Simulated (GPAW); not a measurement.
# Screening of a field by In2Se2 monolayer, part 2 of 3

Wanted: the out-of-plane polarisability of In2Se2 monolayer.

GPAW 26.7.0; GPAW, PAW setups; layer in a repeated cell with vacuum, relaxation of atoms and in-plane cell (the session's first sound run).

So far, dipole along the normal (e·Å): step 2 (relaxing the atoms) 2.0e-4; step 3 (the slab's potential) 3.2e-4.

### 4. In a field

Level of this step: GPAW, PAW setups; slab in vacuum (GPAW).

A uniform field along the normal polarises the slab; the atoms stay fixed, so this is the electronic response alone.

run.py reads:

```python
import json
import numpy as np
from ase import Atoms
from gpaw import GPAW, PW
from gpaw.external import ConstantElectricField

slab = Atoms(
    ['Se', 'In', 'In', 'Se'],
    positions=[
        [-0.00000, 2.35402, 7.00000],
        [0.00000, 0.00000, 8.27597],
        [-0.00000, 0.00000, 11.09604],
        [-0.00000, 2.35402, 12.37202]],
    cell=[[4.07728, 0.0, 0.0], [-2.03864, 3.53103, 0.0], [0.0, 0.0, 19.372]],
    pbc=[True, True, False])

slab.calc = GPAW(mode=PW(400), xc='PBE', kpts={'size': (9, 9, 1), 'gamma': True},
                 occupations={'name': 'fermi-dirac', 'width': 0.05}, nbands='160%',
                 convergence={'density': 1e-05}, maxiter=200,
                 poissonsolver={'dipolelayer': 'xy'},
                 external=ConstantElectricField(-0.2, [0, 0, 1]),
                 symmetry={'tolerance': 1e-3}, txt='slab.txt')
result = {}
energy = slab.get_potential_energy()
fermi = slab.calc.get_fermi_level()
v = slab.calc.get_electrostatic_potential().mean((0, 1)) - fermi
n = slab.calc.get_pseudo_density().mean((0, 1))
L = slab.cell[2, 2]
z = np.arange(len(v)) * L / len(v)
low, high = slab.positions[:, 2].min(), slab.positions[:, 2].max()
below, above = np.interp([low - 4.8, high + 4.8], z, v)
slopes = [np.interp(x, z, np.gradient(v, z)) for x in (low - 4.8, high + 4.8)]
eps = np.array([[slab.calc.get_eigenvalues(k, s) for k in range(len(slab.calc.get_ibz_k_points()))]
                for s in range(slab.calc.get_number_of_spins())]) - fermi
top, bottom = eps[eps < 0].max(), eps[eps > 0].min()
dipole = slab.get_dipole_moment()[2]
print(f'energy {energy:.4f} eV, Fermi level {fermi:.4f} eV, dipole {dipole:.5f} e A')
print(f'potential 4.8 A off the faces, from the Fermi level: lower {below:.4f} eV, upper {above:.4f} eV')
print(f'slope of the potential there: lower {slopes[0]:.5f}, upper {slopes[1]:.5f} eV/A')
print(f'nearest levels on the mesh: {top:.4f} and {bottom:.4f} eV')
print('magnetic moment', round(slab.get_magnetic_moment(), 3))
result.update(energy=energy, fermi=fermi, dipole=dipole, below=below, above=above, slopes=slopes, edges=[top, bottom],
              z=z.tolist(), v=v.tolist(), n=n.tolist(), positions=slab.positions.tolist(),
              forces=slab.get_forces(apply_constraint=False).tolist(), moments=slab.get_magnetic_moments().tolist())
json.dump(result, open('result.json', 'w'))
```

Command:

```console
OMP_NUM_THREADS=1 OPENBLAS_NUM_THREADS=1 python run.py
```

Output:

```text
energy -14.3700 eV, Fermi level -1.0039 eV, dipole -0.11559 e A
potential 4.8 A off the faces, from the Fermi level: lower 4.4463 eV, upper 5.8990 eV
slope of the potential there: lower -0.00015, upper 0.00024 eV/A
nearest levels on the mesh: -0.7787 and 0.6436 eV
magnetic moment 0.0
```

It took 96 s on 1 thread of Arm Neoverse V1, shared host; peak memory 0.34 GiB.

Numbers from this step:

```yaml
dipole_along_the_normal: -0.1156 e·Å
levels_nearest_the_fermi_level_on_the_mesh: -0.7787, 0.6436 eV from the Fermi level
potential_below_the_slab_the_applied_field_s_own_ramp_left_out: 4.446 eV from the Fermi level
potential_above_the_slab_the_applied_field_s_own_ramp_left_out: 5.899 eV from the Fermi level
```

The electrostatic potential energy of an electron (without an applied field's), less the Fermi level, planar mean by z:

```
z (Å)  electrostatic potential energy of an electron (without an applied field's), less the Fermi level, planar mean (eV)
  0.0                                                                                                                5.17
  0.5                                                                                                                4.45
  1.0                                                                                                                4.45
  1.5                                                                                                                4.45
  2.0                                                                                                                4.45
  2.5                                                                                                                4.45
  3.0                                                                                                                4.45
  3.5                                                                                                                4.45
  4.0                                                                                                                4.44
  4.5                                                                                                                4.42
  5.0                                                                                                                4.35
  5.5                                                                                                                4.02
  6.0                                                                                                                2.55
  6.5                                                                                                               -3.38
  7.0                                                                                                               -13.5
  7.5                                                                                                               -7.67
  8.0                                                                                                               -10.5
  8.5                                                                                                               -10.3
  9.0                                                                                                               -1.49
  9.5                                                                                                                2.10
 10.0                                                                                                                1.76
 10.5                                                                                                               -3.06
 11.0                                                                                                               -11.5
 11.5                                                                                                               -8.20
 12.0                                                                                                               -8.28
 12.5                                                                                                               -11.0
 13.0                                                                                                               0.127
 13.5                                                                                                                4.49
 14.0                                                                                                                5.57
 14.5                                                                                                                5.82
 15.0                                                                                                                5.88
 15.5                                                                                                                5.89
 16.0                                                                                                                5.90
 16.5                                                                                                                5.90
 17.0                                                                                                                5.90
 17.5                                                                                                                5.90
 18.0                                                                                                                5.90
 18.5                                                                                                                5.90
 19.0                                                                                                                5.83
```

The dipole is now -0.116 e Å, against 3.2e-4 in the run without a field.

### 5. In a field

run.py: that of step 4 with these lines changed.

```diff
@@ -20,3 +20,3 @@
                  poissonsolver={'dipolelayer': 'xy'},
-                 external=ConstantElectricField(-0.2, [0, 0, 1]),
+                 external=ConstantElectricField(-0.1, [0, 0, 1]),
                  symmetry={'tolerance': 1e-3}, txt='slab.txt')
```

Output:

```text
energy -14.3614 eV, Fermi level -1.0024 eV, dipole -0.05778 e A
potential 4.8 A off the faces, from the Fermi level: lower 4.8070 eV, upper 5.5332 eV
slope of the potential there: lower -0.00016, upper 0.00021 eV/A
nearest levels on the mesh: -0.7786 and 0.6438 eV
magnetic moment 0.0
```

Elapsed: 96 s, on 1 thread; peak memory 0.34 GiB.

This step gave:

| Item | Value |
| --- | --- |
| dipole along the normal | -0.05778 e·Å |
| levels nearest the Fermi level on the mesh | -0.7786, 0.6438 eV from the Fermi level |
| potential below the slab, the applied field's own ramp left out | 4.807 eV from the Fermi level |
| potential above the slab, the applied field's own ramp left out | 5.533 eV from the Fermi level |

The electrostatic potential energy of an electron (without an applied field's), less the Fermi level, planar mean oscillates, so the rows of the table below give means over windows of 1 Å about each position, cut where the curve ends. Its maxima inside the range that stand out by 2 % of the span (Å: eV): 7.6: -6.92, 9.7: 2.39, 11.7: -6.54. Its minima: 7.0: -13.2, 8.3: -12.5, 11.1: -12.2, 12.4: -12.7.

The electrostatic potential energy of an electron (without an applied field's), less the Fermi level, planar mean by z; means over each step:

```
z (Å)  electrostatic potential energy of an electron (without an applied field's), less the Fermi level, planar mean (eV)
    0                                                                                                                4.94
    1                                                                                                                4.81
    2                                                                                                                4.81
    3                                                                                                                4.81
    4                                                                                                                4.80
    5                                                                                                                4.67
    6                                                                                                                2.13
    7                                                                                                               -9.68
    8                                                                                                               -9.83
    9                                                                                                               -2.41
   10                                                                                                               0.975
   11                                                                                                               -9.28
   12                                                                                                               -9.29
   13                                                                                                               -1.49
   14                                                                                                                5.08
   15                                                                                                                5.51
   16                                                                                                                5.53
   17                                                                                                                5.53
   18                                                                                                                5.53
   19                                                                                                                5.49
```

The dipole is now -0.0578 e Å, against 3.2e-4 in the run without a field.

### 6. In a field

run.py: that of step 5 with these lines changed.

```diff
@@ -20,3 +20,3 @@
                  poissonsolver={'dipolelayer': 'xy'},
-                 external=ConstantElectricField(-0.1, [0, 0, 1]),
+                 external=ConstantElectricField(-0.05, [0, 0, 1]),
                  symmetry={'tolerance': 1e-3}, txt='slab.txt')
```

Output:

```text
energy -14.3592 eV, Fermi level -1.0019 eV, dipole -0.02890 e A
potential 4.8 A off the faces, from the Fermi level: lower 4.9878 eV, upper 5.3510 eV
slope of the potential there: lower -0.00017, upper 0.00019 eV/A
nearest levels on the mesh: -0.7786 and 0.6438 eV
magnetic moment 0.0
```

The job ended after 97 s (1 thread; peak memory 0.34 GiB).

### 7. In a field

run.py: that of step 6 with these lines changed.

```diff
@@ -20,3 +20,3 @@
                  poissonsolver={'dipolelayer': 'xy'},
-                 external=ConstantElectricField(-0.05, [0, 0, 1]),
+                 external=ConstantElectricField(0.05, [0, 0, 1]),
                  symmetry={'tolerance': 1e-3}, txt='slab.txt')
```

Output:

```text
energy -14.3592 eV, Fermi level -1.0019 eV, dipole 0.02890 e A
potential 4.8 A off the faces, from the Fermi level: lower 5.3510 eV, upper 4.9878 eV
slope of the potential there: lower -0.00019, upper 0.00017 eV/A
nearest levels on the mesh: -0.7786 and 0.6438 eV
magnetic moment 0.0
```

Elapsed: 96 s, on 1 thread; peak memory 0.34 GiB.

### 8. In a field

run.py: that of step 7 with these lines changed.

```diff
@@ -20,3 +20,3 @@
                  poissonsolver={'dipolelayer': 'xy'},
-                 external=ConstantElectricField(0.05, [0, 0, 1]),
+                 external=ConstantElectricField(0.1, [0, 0, 1]),
                  symmetry={'tolerance': 1e-3}, txt='slab.txt')
```

Output:

```text
energy -14.3614 eV, Fermi level -1.0024 eV, dipole 0.05778 e A
potential 4.8 A off the faces, from the Fermi level: lower 5.5332 eV, upper 4.8070 eV
slope of the potential there: lower -0.00021, upper 0.00016 eV/A
nearest levels on the mesh: -0.7786 and 0.6438 eV
magnetic moment 0.0
```

Elapsed: 97 s, on 1 thread; peak memory 0.34 GiB.

Electrostatic potential energy of an electron (without an applied field's), less the Fermi level, planar mean against z:

z (Å), electrostatic potential energy of an electron (without an applied field's), less the Fermi level, planar mean (eV) and a bar from the least value:
```
      0.0        5.2 #############################
      0.5        5.5 ##############################
      1.0        5.5 ##############################
      1.5        5.5 ##############################
      2.0        5.5 ##############################
      2.5        5.5 ##############################
      3.0        5.5 ##############################
      3.5        5.5 ##############################
      4.0        5.5 ##############################
      4.5        5.5 ##############################
      5.0        5.4 ##############################
      5.5        5.1 #############################
      6.0        3.5 ###########################
      6.5       -2.5 #################
      7.0      -12.7 
      7.5       -7.1 #########
      8.0      -10.1 ####
      8.5      -10.0 ####
      9.0       -1.3 ###################
      9.5        2.2 ########################
     10.0        1.7 ########################
     10.5       -3.3 ################
     11.0      -11.9 #
     11.5       -8.7 #######
     12.0       -8.9 ######
     12.5      -11.8 ##
     13.0       -0.8 ####################
     13.5        3.5 ###########################
     14.0        4.5 ############################
     14.5        4.7 #############################
     15.0        4.8 #############################
     15.5        4.8 #############################
     16.0        4.8 #############################
     16.5        4.8 #############################
     17.0        4.8 #############################
     17.5        4.8 #############################
     18.0        4.8 #############################
     18.5        4.8 #############################
     19.0        4.8 #############################
```

The dipole is now 0.0578 e Å, against 3.2e-4 in the run without a field.

### 9. In a field

run.py: that of step 8 with these lines changed.

```diff
@@ -20,3 +20,3 @@
                  poissonsolver={'dipolelayer': 'xy'},
-                 external=ConstantElectricField(0.1, [0, 0, 1]),
+                 external=ConstantElectricField(0.2, [0, 0, 1]),
                  symmetry={'tolerance': 1e-3}, txt='slab.txt')
```

Output:

```text
energy -14.3700 eV, Fermi level -1.0039 eV, dipole 0.11558 e A
potential 4.8 A off the faces, from the Fermi level: lower 5.8990 eV, upper 4.4463 eV
slope of the potential there: lower -0.00024, upper 0.00015 eV/A
nearest levels on the mesh: -0.7787 and 0.6436 eV
magnetic moment 0.0
```

It took 96 s on 1 thread; peak memory 0.34 GiB.

The dipole is now 0.116 e Å, against 3.2e-4 in the run without a field.

### 10. Field on

run.py: that of step 9 with these lines changed.

```diff
@@ -20,3 +20,3 @@
                  poissonsolver={'dipolelayer': 'xy'},
-                 external=ConstantElectricField(0.2, [0, 0, 1]),
+                 external=ConstantElectricField(0.3, [0, 0, 1]),
                  symmetry={'tolerance': 1e-3}, txt='slab.txt')
```

Output:

```text
energy -14.3845 eV, Fermi level -1.0064 eV, dipole 0.17342 e A
potential 4.8 A off the faces, from the Fermi level: lower 6.2666 eV, upper 4.0870 eV
slope of the potential there: lower -0.00029, upper 0.00013 eV/A
nearest levels on the mesh: -0.7789 and 0.6434 eV
magnetic moment 0.0
```

It took 96 s on 1 thread; peak memory 0.34 GiB.

[end of part 2 of 3]

[Logs are printed without paths, hosts, clocks, repeated set-up lines and the standing remarks that a program may print on its own settings, such as how far it seeks lower states.]

[Hosts, paths, dates, database ids (printed as entryN), source tags and the programs' standing remarks are cut or masked in the printed files.]
